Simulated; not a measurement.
Level of theory: DFT PBE, scalar-relativistic, plane waves, PAW. All cells share a 420 eV cutoff and Γ-centred k meshes spaced at most about 0.3 Å⁻¹ (about 0.25 or finer for metals, 2π included). No spin polarisation.

Energies over the elements count from the elements' standard structures at the same level (O₂ as a molecule), with no fitted energy shifts.

All energies are static (0 K, no zero-point motion). Larger cells and other orderings weren't all tried, so the list isn't exhaustive. The cell is a metal run without spin; a magnetic state may lie lower.

A search for La6YO gave 4 distinct relaxed structures. Coordination counts La or Y atoms around O (for each partner element, those within 1.25 times its shortest distance or 1.15 times the sum of covalent radii, where it is the nearest in units of that sum or under 1.3). Cells relaxed within their symmetry can be saddle points.

Q: Which structure of La6YO came out lowest?

A: The one with space group R-3 (No. 148), reached from: a cell proposed by chemical analogy. It has a = 9.960 Å, c = 9.101 Å, 32.6 Å³/atom, no gap on the mesh. La has 1 O at 2.54 Å, 10 La at 3.59–3.90 Å and 2 Y at 3.71–3.87 Å; Y has 12 La at 3.71–3.87 Å; O is surrounded by 6 La at 2.54 Å. Its energy over the elements is −0.65 eV/atom. Whether it is stable depends on the other phases of the system, which aren't compared here. An observed structure of this formula, if there is one, may be missing.

```cif
data_structure
_symmetry_space_group_name_H-M 'R-3:H'
_symmetry_Int_Tables_number 148
_cell_length_a 9.9596
_cell_length_b 9.9596
_cell_length_c 9.1013
_cell_angle_alpha 90.000
_cell_angle_beta 90.000
_cell_angle_gamma 120.000
_cell_volume 781.85
loop_
_atom_site_label
_atom_site_type_symbol
_atom_site_symmetry_multiplicity
_atom_site_Wyckoff_symbol
_atom_site_fract_x
_atom_site_fract_y
_atom_site_fract_z
_atom_site_occupancy
La1 La 18 f 0.22597 0.04224 0.33826 1
Y1 Y 3 a 0.00000 0.00000 0.00000 1
O1 O 3 b 0.00000 0.00000 0.50000 1
```

Q: How much higher is the P-3m1 structure with 32.5 Å³/atom and coordination O 6 (reached from: a cell proposed by chemical analogy)?

A: 28 meV/atom. It has no gap on its mesh.

Q: How much higher is the R-3m structure with 32.4 Å³/atom and coordination O 6 (reached from: a cell proposed by chemical analogy)?

A: 17 meV/atom. It has no gap on its mesh.

Some structure types and database cells were kept out of the candidates from the start, so a known form may be missing.
